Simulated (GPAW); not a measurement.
Runs of GPAW 26.7.0 on TaN. It takes space group F-43m (No. 216, cubic). The conventional cell has a = 4.982 Å, b = 4.982 Å, c = 4.982 Å, α = 90.00°, β = 90.00°, γ = 90.00°. Ta (site symmetry -43m) has 4 N at 2.16 Å as nearest neighbours. Around N (site symmetry -43m) lie 4 Ta at 2.16 Å. The cell comes from a database or a generator and needn't be the stable form of this composition.

| task | level | potentials or basis | U | k mesh | cutoff (eV) | smearing | maxiter | convergence | kernel | response ecut | response k mesh | mesh quality | gap on the mesh (eV) | pressure (GPa) |
| --- | --- | --- | --- | --- | --- | --- | --- | --- | --- | --- | --- | --- | --- | --- |
| single point | PBE | GPAW PAW data sets (gpaw-data 1.2.1), pw | - | 7 × 7 × 7 | 600 | fermi-dirac 0.05 eV | 120 | default | - | - | - | not flagged | none | -29.4 |
| single point | PBE | GPAW PAW data sets (gpaw-data 1.2.1), pw | - | 7 × 7 × 7 | 650 | fermi-dirac 0.05 eV | 120 | default | - | - | - | not flagged | none | -27.5 |
| electron localisation function | PBE | GPAW PAW data sets (gpaw-data 1.2.1), pw | - | 6 × 6 × 6 | 680 | fermi-dirac 0.01 eV | 150 | - | - | - | - | coarse | none | (a) |
| eps q | LDA+U | the program's PAW data sets (release 1.2.1) made for this functional, other valence, pw | Ta d U = 6.2 eV | 7 × 7 × 7 | 650 | fermi-dirac 0.05 eV | 150 | - | RPA | 60 eV | 11 × 11 × 11 | not flagged | none | - |
| single point | LDA+U | the program's PAW data sets (release 1.2.1) made for this functional, other valence, pw | Ta d U = 6.2 eV | 7 × 7 × 7 | 650 | fermi-dirac 0.05 eV | 120 | default | - | - | - | not flagged | none | -23.2 |

Alike in all rows: no spin polarisation; cell as given.

Fill in the values left out.

(a) -26.4.

Caveats: some runs use coarse meshes; the cutoff is short for stress and forces, so pressures can be off by a GPa or more (some runs); so large a pressure means that the cell lies far from this level's equilibrium, or that cutoff or potentials fall short (some runs); U without spin polarisation on a metal has little footing (some runs); the pressure on the cell as given is tens of GPa (some runs); response on these states lacks terms of the Hamiltonian (some runs).

A k mesh can miss the band edges, and the runs leave out spin-orbit coupling on Ta.

A gap of «none» marks a metal or a gap under the smearing width.

Not every run made on this cell is shown here.

Time and hardware: 5 timed runs behind this (inputs of 2 atoms) took 6.6 s to 2 min of wall time each (median 9.6 s), on one thread of various Arm Neoverse and Intel Xeon processors. For example: LDA+U single point, 6.6 s; PBE single point (2 runs), 7.6 to 9.6 s each. The times give a sense of scale, and aren't a controlled comparison. The hosts were shared, so the times are rough.
